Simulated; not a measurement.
The calculation used DFT PBE, scalar-relativistic, plane waves, PAW. Cutoff 420 eV, Γ-centred meshes of about 0.25 Å⁻¹ or finer for metals and 0.3 Å⁻¹ for insulators (2π included), Gaussian smearing. No spin polarisation.

All energies are static (0 K, no zero-point motion).

Two forms of Al6W were relaxed alike.

A.

```cif
data_structure
_symmetry_space_group_name_H-M 'P6_3/m'
_symmetry_Int_Tables_number 176
_cell_length_a 7.4536
_cell_length_b 7.4536
_cell_length_c 4.6074
_cell_angle_alpha 90.000
_cell_angle_beta 90.000
_cell_angle_gamma 120.000
_cell_volume 221.68
loop_
_atom_site_label
_atom_site_type_symbol
_atom_site_symmetry_multiplicity
_atom_site_Wyckoff_symbol
_atom_site_fract_x
_atom_site_fract_y
_atom_site_fract_z
_atom_site_occupancy
Al1 Al 6 h 0.39278 0.48996 0.75000 1
Al2 Al 6 h 0.24766 0.07787 0.75000 1
W1 W 2 c 0.33333 0.66667 0.25000 1
```

B.

```cif
data_structure
_symmetry_space_group_name_H-M 'P4/mmm'
_symmetry_Int_Tables_number 123
_cell_length_a 5.6222
_cell_length_b 5.6222
_cell_length_c 3.7551
_cell_angle_alpha 90.000
_cell_angle_beta 90.000
_cell_angle_gamma 90.000
_cell_volume 118.70
loop_
_atom_site_label
_atom_site_type_symbol
_atom_site_symmetry_multiplicity
_atom_site_Wyckoff_symbol
_atom_site_fract_x
_atom_site_fract_y
_atom_site_fract_z
_atom_site_occupancy
Al1 Al 4 j 0.75767 0.75767 0.00000 1
Al2 Al 2 e 0.50000 0.00000 0.50000 1
W1 W 1 d 0.50000 0.50000 0.50000 1
```

**Question.** Which form is favoured at zero pressure, and by what margin per atom?

**Answer.** They are level within the accuracy (4 meV/atom apart, with B the lower in these runs). A has Al and W ordered on hcp sites, space group P6_3/m (No. 176), 15.8 Å³/atom and no gap on its mesh; B has space group P4/mmm (No. 123), 17.0 Å³/atom and no gap. Counting all near atoms (those within 1.25 times the shortest distance at each site), A has Al 12, W 12 and B has Al 10, W 12. Both come from trial cells of a structure search.

For metals, differences of a few meV/atom aren't resolved. These runs have no spin–orbit coupling, which can matter for W. With atoms moved at random, A and B came back.

Wall times, where recorded: PBE cell relaxation (2 runs, 7 to 14 atoms), 17 to 72 s each on one thread; PBE phonon run, 47 s on 3 threads. They ran on Intel Xeon 6975P-C (Granite Rapids). Launch command of the longest: `dft run input.yaml --threads 1 --pin off --max-ram 2560MiB --backend cpu --events-out ev --progress --plain --runs-dir out`. Each time covers all that its run computed. The hosts were shared with other jobs. The program was a development build.
